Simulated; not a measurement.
## Trial structures of Nb₂SiN₂: starts and ends

Computed with DFT PBE, scalar-relativistic, plane waves, PAW. All cells share a 420 eV cutoff and Γ-centred k meshes spaced at most about 0.3 Å⁻¹ (about 0.25 or finer for metals, 2π included). No spin polarisation in the final relaxations.

Each guess was relaxed in cell and atoms at zero pressure, within the symmetry of its start. Temperature and zero-point effects are left out. Coordination counts N atoms around Nb and Si (those within 1.25 times the shortest such distance or 1.15 times the sum of covalent radii, 1.27 where that leaves under three; the shortest distance is added where it exceeds 1.18 times the sum of covalent radii).

| guess | made from | start group | V start (Å³/atom) | end group | V end (Å³/atom) | coordination at the end | gap on mesh (eV) | E over the lowest end (meV/atom) |
| --- | --- | --- | --- | --- | --- | --- | --- | --- |
| 1 | La2SeO2 type | P-3m1 | 12.9 | P-3m1 | 13.6 | Nb 4, Si 6 from 3.1 Å | 0 | 0 |
| 2 | random cell | R-3m | 14.4 | R-3m | 13.8 | Nb 3, Si 2 | 0 | 317 |
| 3 | CdN2Cl2 type | Cmmm | 18.0 | Cmmm | 12.8 | Nb 4, Si 2 | 0 | 393 |
| 4 | Gd2CCl2 type | P-3m1 | 12.6 | P-3m1 | 16.8 | Nb 3, Si 6 from 3.5 Å | 0 | 82 |
| 5 | random cell | P4/mmm | 15.5 | ? | ? | ? | ? | ? |

Guess 5 as it starts:

```cif
data_structure
_symmetry_space_group_name_H-M 'P4/mmm'
_symmetry_Int_Tables_number 123
_cell_length_a 4.2370
_cell_length_b 4.2370
_cell_length_c 4.3183
_cell_angle_alpha 90.000
_cell_angle_beta 90.000
_cell_angle_gamma 90.000
_cell_volume 77.52
loop_
_atom_site_label
_atom_site_type_symbol
_atom_site_symmetry_multiplicity
_atom_site_Wyckoff_symbol
_atom_site_fract_x
_atom_site_fract_y
_atom_site_fract_z
_atom_site_occupancy
Nb1 Nb 2 f 0.00000 0.50000 0.00000 1
Si1 Si 1 b 0.00000 0.00000 0.50000 1
N1 N 2 h 0.50000 0.50000 0.29028 1
```

Question: Predict the end of this guess and its energy over the lowest end.

Answer: It ends in space group P4/mmm (No. 123), with a = 4.151 Å, c = 3.526 Å, 12.1 Å³/atom and no gap. It lies 0.39 eV/atom over the lowest end, above guess 2 and within the noise of guess 3. The shortest distance is 1.35 Å (N–N) in this end and 2.06 Å (Nb–N) in the lowest (guess 1). This end holds N–N pairs (shortest 1.35 Å); in the lowest (guess 1) the shortest N–N distance is 2.63 Å.

```xyz
5
Lattice="4.1506 0.0000 0.0000 0.0000 4.1506 0.0000 0.0000 0.0000 3.5261" Properties=species:S:1:pos:R:3 pbc="T T T"
Nb    0.0000    2.0753    0.0000
Nb    2.0753    0.0000    0.0000
Si    0.0000    0.0000    1.7630
N     2.0753    2.0753    1.0865
N     2.0753    2.0753    2.4396
```

Formation energies are uncorrected and refer to the elements' standard structures at the same level (N₂ as a molecule).

Question: Is the lowest end bound against the elements?

Answer: Yes: its formation energy is −0.50 eV/atom. A negative formation energy is needed for stability but isn't enough: competing phases decide.

The k mesh leaves some 4 meV/atom of noise in the energy of each metallic cell. No dispersion correction is applied, so the spacing and binding between layers, chains or molecules are poorly described (P-3m1 at 16.8 Å³/atom), and this can change margins and order among such cells. A magnetic state wasn't ruled out in cells without spin, among them R-3m. Cells relaxed within their symmetry can be saddle points. A lower structure may well exist outside this small set. Some candidate types were left out of the draw beforehand, so a known form may be missing.

Run times: 5 of the runs behind this (PBE cell relaxation; inputs of 5 atoms) took 26 to 95 s of wall time each (median 64 s), on one thread of Arm Neoverse V2. Launch command: `dft run input.yaml --threads 1 --pin off --max-ram 2560MiB --backend cpu --events-out ev --progress --plain --runs-dir out`. The hosts were shared, so the times are rough. The program was a development build.
